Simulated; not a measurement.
Level of theory: DFT PBE, scalar-relativistic, plane waves, PAW. All cells share a 420 eV cutoff and Γ-centred k meshes spaced about 0.3 Å⁻¹ or finer (0.25 for metals, 2π included). Collinear spin where magnetic atoms keep a moment.

These are static total energies at zero pressure.

Two relaxed structures of ZnPd4F3:

1. (ferromagnetic moments up to 0.7 μB)

```
CELL_PARAMETERS angstrom
4.74939 0.00000 0.00000
-2.37469 4.11309 0.00000
0.00000 0.00000 5.76076
ATOMIC_POSITIONS crystal
Zn 0.00000 0.00000 0.84871
Pd 0.33333 0.66667 0.09380
Pd 0.66667 0.33333 0.08957
Pd 0.66667 0.33333 0.58208
Pd 0.00000 0.00000 0.26581
F 0.16905 0.83095 0.59514
F 0.16905 0.33811 0.59514
F 0.66189 0.83095 0.59514
```

2. (no moments)

```
CELL_PARAMETERS angstrom
5.46590 0.00000 0.00000
-2.73295 4.73361 0.00000
0.00000 0.00000 4.47448
ATOMIC_POSITIONS crystal
Zn 0.00000 0.00000 0.00000
Pd 0.50000 0.00000 0.50000
Pd 0.00000 0.50000 0.50000
Pd 0.50000 0.50000 0.50000
Pd 0.00000 0.00000 0.50000
F 0.50000 0.00000 0.00000
F 0.00000 0.50000 0.00000
F 0.50000 0.50000 0.00000
```

Task: Which is lower in energy, and by how much?

Result: Cell 1 is lower, by 14 meV/atom. Cell 1 has space group P3m1 (No. 156), 14.1 Å³/atom and no gap on its mesh; cell 2 has space group P6/mmm (No. 191), 14.5 Å³/atom and no gap. Counting F atoms around Pd and Zn (those within 1.25 times the shortest such distance or 1.15 times the sum of covalent radii; the shortest distance is added where it is long for a bond; a slash parts the counts of unlike sites), cell 1 has Zn 3, Pd 3 from 2.4 Å/6 from 2.4 Å/6 from 3.2 Å/12 from 3.7 Å and cell 2 has Zn 6 from 2.7 Å, Pd 2/12 from 3.5 Å. Their magnetic states differ too, which can make part of the margin. In cell 1, around Zn lie 3 F at 2.02 Å, 1 Pd at 2.40 Å and 9 Pd at 3.07–3.14 Å; Pd on its first site is surrounded by 3 Pd at 2.74 Å, 3 Pd at 2.92 Å, 3 Zn at 3.08 Å and 6 F at 3.17–3.19 Å; F has 1 Zn at 2.02 Å, 4 F at 2.34–2.41 Å, 3 Pd at 2.35–2.38 Å and 2 Pd at 3.17–3.19 Å; 3 more sites not described. In cell 2, Zn is surrounded by 2 Pd at 2.24 Å and 6 F at 2.73 Å; Pd on a site of symmetry mmm has 2 F at 2.24 Å and 6 Pd at 2.73 Å; around F lie 2 Pd at 2.24 Å, 2 Zn at 2.73 Å and 4 F at 2.73 Å; 1 more site not described. Both come from trial cells of a structure search, whose lowest cell (Cmmm, 15.0 Å³/atom) lies 61 meV/atom below the lower of the two.

The k mesh leaves some 4 meV/atom of noise in the energy of each metallic cell. In P6/mmm an odd number of electrons in the primitive cell allows no gap without spin; a larger cell or a magnetic state could open one. The magnetic state reached may not be the lowest. Trial moments fell under 0.15 μB along the way in P6/mmm; another start might hold them. Cells relaxed within their symmetry can be saddle points. Some types were kept out of the candidates beforehand, so the set may lack a known form.

Wall time of the runs with 8 atoms in the input, where recorded: PBE single point (2 runs), 24 to 28 s each; PBE cell relaxation (3 runs), 62 s to 4.6 min each. They ran on one thread of Intel Xeon 6975P-C (Granite Rapids). Launch command: `dft run input.yaml --threads 1 --pin off --max-ram 2560MiB --backend cpu --events-out ev --progress --plain --runs-dir out`. Each time covers all that its run computed. The hosts were shared, so the times are rough. The program was a development build.
